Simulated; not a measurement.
Input and command of a plane-wave DFT calculation:

```yaml
crystal:
  lattice:
    - [5.2094337491, 0.0, 0.0]
    - [0.0, 5.2094337491, 0.0]
    - [0.0, 0.0, 5.2094337491]
  atoms:
    - { symbol: Cs, position: [0.0, 0.0, 0.0] }
    - { symbol: Cs, position: [0.5, 0.5, 0.5] }
    - { symbol: Be, position: [0.0, 0.5, 0.25] }
    - { symbol: Be, position: [0.0, 0.5, 0.75] }
    - { symbol: Be, position: [0.25, 0.0, 0.5] }
    - { symbol: Be, position: [0.75, 0.0, 0.5] }
    - { symbol: Be, position: [0.5, 0.75, 0.0] }
    - { symbol: Be, position: [0.5, 0.25, 0.0] }
basis:
  ecutwfc: 420
kpoints:
  mp_grid: { grid: [4, 4, 4] }
hamiltonian:
  xc: pbe
scf:
  occupations: { method: gaussian, width: 0.1 }
  lower_state_search: "off"
output:
  forces: true
  stress: true
  eigenvalues: true
```

```bash
dft run input.yaml --threads 1 --pin off --max-ram 2560MiB --backend cpu --events-out ev --progress --plain --runs-dir out
```

Processor: Arm Neoverse N1, 1 thread, on a host shared with other jobs.

**Question.** Estimate time, memory and problem size.

**Answer.** About 4.6 s on 1 thread of Arm Neoverse N1 (shared host), peak memory 0.35 GiB. It solves 23 bands at 10 k points (the mesh reduced by the symmetry that the task leaves, which can be less than the crystal's) with about 2777 plane waves, in 6 SCF iterations.
